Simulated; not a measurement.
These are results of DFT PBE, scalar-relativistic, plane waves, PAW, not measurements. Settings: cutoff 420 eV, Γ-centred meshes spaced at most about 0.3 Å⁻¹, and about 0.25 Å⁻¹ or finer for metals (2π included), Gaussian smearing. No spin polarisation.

Each guess is relaxed in cell and atoms at zero pressure, on a coarse mesh first where it starts far from rest and then on a converged one. The steps can't lower the symmetry of the start, but it can rise. Energies are static (0 K, no zero-point motion).

Two unrelaxed guesses for BeCd₂S₂:

A.

```
Be Cd S
1.0
     4.35806    0.00000    0.00000
     0.00000    4.35806    0.00000
     0.00000    0.00000    5.91157
Be Cd S
1 2 2
Cartesian
  0.0000 0.0000 0.0000
  2.1790 2.1790 1.4188
  2.1790 2.1790 4.4928
  0.0000 2.1790 2.9558
  2.1790 0.0000 2.9558
```

B.

```
Be Cd S
1.0
     4.07018    0.00000    0.00000
     0.00000    4.07018    0.00000
     0.00000    0.00000    6.04291
Be Cd S
1 2 2
Direct
  0.00000 0.00000 0.50000
  0.50000 0.50000 0.00000
  0.50000 0.50000 0.50000
  0.00000 0.00000 0.73096
  0.00000 0.00000 0.26904
```

Question: Which guess leads to the lower structure, and by how much?

Answer: B ends lower, by 0.53 eV/atom. A: P4/mmm at 22.5 Å³/atom → P4/mmm at 19.3 Å³/atom; B: P4/mmm at 20.0 Å³/atom → P4/mmm at 19.3 Å³/atom. Counting S atoms around Be and Cd (those within 1.25 times the shortest such distance or 1.15 times the sum of covalent radii; a plus sign parts nearer from farther groups; the shortest distance is added where it is long for a bond; a slash parts the counts of unlike sites), the end of A has Be 8+16 from 4.5 Å, Cd 4 from 3.2 Å and the end of B has Be 2, Cd 8 from 3.0 Å/8 from 3.3 Å. The end of A holds S–S nets (shortest 2.39 Å); in the end of B the shortest S–S distance is 3.07 Å. End of A. Conventional cell: a = 3.385 Å, c = 8.419 Å. Be is surrounded by 8 Cd at 2.82 Å and 4 Be at 3.38 Å; Cd has 4 Be at 2.82 Å, 1 Cd at 2.99 Å, 4 S at 3.20 Å and 4 Cd at 3.38 Å; around S lie 4 S at 2.39 Å and 4 Cd at 3.20 Å. End of B. Conventional cell: a = 3.703 Å, c = 7.027 Å. Be is surrounded by 2 S at 1.98 Å and 4 Cd at 2.62 Å; Cd on its first site has 8 S at 3.04 Å and 6 Cd at 3.51–3.70 Å; S has 1 Be at 1.98 Å and 4 Cd at 3.04 Å; 1 more site not described.

Ends held by symmetry can be saddle points. Neither end is the lowest form computed: that has space group P6_3/mmc (No. 194) and lies 116 meV/atom below the better end. Some candidate types were left out of the draw beforehand, so a known form may be missing.
